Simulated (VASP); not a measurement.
# From VASP inputs to the unnamed code: AlAs (strained zincblende)

INCAR

```
IBRION = -1
METAGGA = R2SCAN
ISIF = 2
EDIFF = 1E-7
NBANDS = 11
LASPH = .TRUE.
ISMEAR = 0
LWAVE = .FALSE.
LCHARG = .FALSE.
SIGMA = 0.01
NELM = 120
PREC = Accurate
LREAL = .FALSE.
NSW = 0
ENCUT = 520
ALGO = Normal
```

KPOINTS

```
KPOINTS created by Atomic Simulation Environment
0
Gamma
8 8 8
0 0 0
```

KPOINTS_OPT

```
special points
7
Reciprocal
0.0000000000 0.0000000000 0.0000000000 1
-0.5000000000 -0.5000000000 0.0000000000 1
-0.3750000000 -0.3750000000 0.2500000000 1
-0.3750000000 0.0000000000 0.3750000000 1
0.0000000000 0.0000000000 0.5000000000 1
-0.5000000000 -0.2500000000 0.2500000000 1
0.0000000000 0.5000000000 0.5000000000 1
```

POSCAR

```
Al As
 1.0000000000000000
     0.0000000000000000    2.8389246376999999    2.9524816232000002
     2.8389246376999999    0.0000000000000000    2.9524816232000002
     2.8389246376999999    2.8389246376999999    0.0000000000000000
 Al  As
   1   1
Cartesian
  0.0000000000000000  0.0000000000000000  0.0000000000000000
  1.4194623188500000  1.4194623188500000  1.4762408116000001
```

VASP ran with the recommended PBE PAW datasets (8 valence electrons in the cell).

Q: Write an unnamed-code input for this cell and level of theory.

A: 

```yaml
crystal:
  lattice:
    - [0.0, 2.8389246377, 2.9524816232]
    - [2.8389246377, 0.0, 2.9524816232]
    - [2.8389246377, 2.8389246377, 0.0]
  atoms:
    - { symbol: Al, position: [0.0, 0.0, 0.0] }
    - { symbol: As, position: [0.25, 0.25, 0.25] }
kpoints:
  mp_grid: { grid: [8, 8, 8] }
  band_path:
    path:
      - [0.0, 0.0, 0.0]
      - [-0.5, -0.5, 0.0]
      - [-0.375, -0.375, 0.25]
      - [-0.375, 0.0, 0.375]
      - [0.0, 0.0, 0.5]
      - [-0.5, -0.25, 0.25]
      - [0.0, 0.5, 0.5]
    npoints: 1
hamiltonian:
  xc: r2scan
scf:
  occupations: { method: fixed }
  n_extra_bands: 4
output:
  forces: true
  stress: true
  eigenvalues: true
```

Other inputs would serve too.

|  | VASP | unnamed code |
| --- | --- | --- |
| gap between bands v and c | 1.73 eV | 1.74 eV |
| least direct gap | 2.21 eV | 2.22 eV |
| pressure | -2.8 GPa | -2.8 GPa |

The two codes use different PAW datasets and cutoffs. VASP's cell holds 8 valence electrons and the unnamed code's 18. The unnamed code's stress includes a Pulay correction; VASP's doesn't.

Run time: the r2SCAN single point behind this (2 atoms in its input) took 80 s of wall time on one MPI rank of Intel Xeon Platinum 8488C. The command was `mpirun -np 1 vasp_std`. The host was shared with other jobs, which can slow a run.
